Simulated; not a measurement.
# Polymorphs of Te5As

These are results of DFT PBE, scalar-relativistic, plane waves, PAW, not measurements. All cells share a 420 eV cutoff and Γ-centred k meshes spaced at most about 0.3 Å⁻¹ (about 0.25 or finer for metals, 2π included). No spin polarisation.

Energies over the elements count from the elements' standard structures at the same level, with no fitted energy shifts.

These are static total energies at zero pressure. The comparison covers the computed candidates alone. Spin–orbit coupling, which can matter for Te, is left out. In R-3m, P-6m2, P6/mmm, F-43m an odd number of electrons in the primitive cell allows no gap without spin; a larger cell or a magnetic state could open one. The reference forms of As and Te are held partly by dispersion forces, which this level lacks.

Invented guesses were relaxed alike, and ends that match in structure were merged. ΔE counts from the first row. Coordination counts all near atoms (for each partner element, those within 1.25 times its shortest distance or 1.15 times the sum of covalent radii, where it is the nearest in units of that sum or under 1.3; a plus sign parts groups by distance over the sum of covalent radii; the shortest distance is added where it exceeds 1.18 times the sum of covalent radii; a slash parts the counts of unlike sites). The ends were matched against large subsets of the Crystallography Open Database and the Materials Project, so a missing match doesn't prove that a structure is unreported.

```json
{"#": "1", "reached from": "random cell", "type and space group": "R-3m (No. 166)", "atoms": "6", "Å³/atom": "32.5", "coordination": "Te 3+1/4, As 6", "ΔE (meV/atom)": "0", "gap on mesh (eV)": "0.00", "in databases": "no match"}
{"#": "2", "reached from": "CeMg5 type (P-6m2)", "type and space group": "P-6m2 (No. 187)", "atoms": "6", "Å³/atom": "29.6", "coordination": "Te 6/6+7, As 6", "ΔE (meV/atom)": "44", "gap on mesh (eV)": "0.00", "in databases": "no match"}
{"#": "3", "reached from": "random cell", "type and space group": "P6/mmm (No. 191)", "atoms": "6", "Å³/atom": "27.7", "coordination": "Te 2 from 3.1 Å/8, As 2+12 from 3.1 Å", "ΔE (meV/atom)": "261", "gap on mesh (eV)": "0.00", "in databases": "no match"}
{"#": "4", "reached from": "HfNi5 type (F-43m)", "type and space group": "F-43m (No. 216)", "atoms": "6", "Å³/atom": "29.0", "coordination": "Te 6+3/12 from 3.7 Å, As 16 from 3.7 Å", "ΔE (meV/atom)": "562", "gap on mesh (eV)": "0.00", "in databases": "no match"}
```

The lowest: Space group R-3m (No. 166), trigonal, a = 7.821 Å, c = 11.037 Å. Te on a site of symmetry 3m has 3 Te at 2.99 Å and 1 Te at 3.44 Å; Te on a site of symmetry 2/m is surrounded by 2 As at 2.91 Å and 2 Te at 2.99 Å; As is surrounded by 6 Te at 2.91 Å. Its energy over the elements is +0.16 eV/atom. The separate elements lie lower, so it is unstable against them. An observed structure of this formula, if there is one, may be missing.

```
Te As
1.0
     3.91041    2.25768    3.67895
    -3.91041    2.25768    3.67895
     0.00000   -4.51536    3.67895
Te As
5 1
Cartesian
  0.0000 0.0000 1.7182
  0.0000 0.0000 9.3187
  -1.9552 -1.1288 3.6789
  1.9552 -1.1288 3.6789
  0.0000 2.2577 3.6789
  0.0000 0.0000 5.5184
```

The second: Space group P-6m2 (No. 187), hexagonal, a = 3.987 Å, c = 12.920 Å. Te on a site of symmetry 3m has 3 As at 2.98 Å and 3 Te at 3.31 Å; around Te on a second site of symmetry 3m lie 6 Te at 3.17–3.31 Å; around Te on a site of symmetry -6m2 lie 6 Te at 3.17 Å; As is surrounded by 6 Te at 2.98 Å. Counting all near atoms, the first has Te 3+1/4, As 6 and the second has Te 6/6+7, As 6. The first holds Te–Te nets (shortest 2.99 Å); in the second the shortest Te–Te distance is 3.17 Å, near bonding range too. Cells relaxed within their symmetry can be saddle points.

```
Te As
1.0
     3.98723    0.00000    0.00000
    -1.99362    3.45304    0.00000
     0.00000    0.00000   12.91955
Te As
5 1
Direct
  0.33333 0.66667 0.85368
  0.00000 0.00000 0.66914
  0.33333 0.66667 0.50000
  0.00000 0.00000 0.33086
  0.33333 0.66667 0.14632
  0.00000 0.00000 0.00000
```

Some candidate types were left out of the draw beforehand, so a known form may be missing.
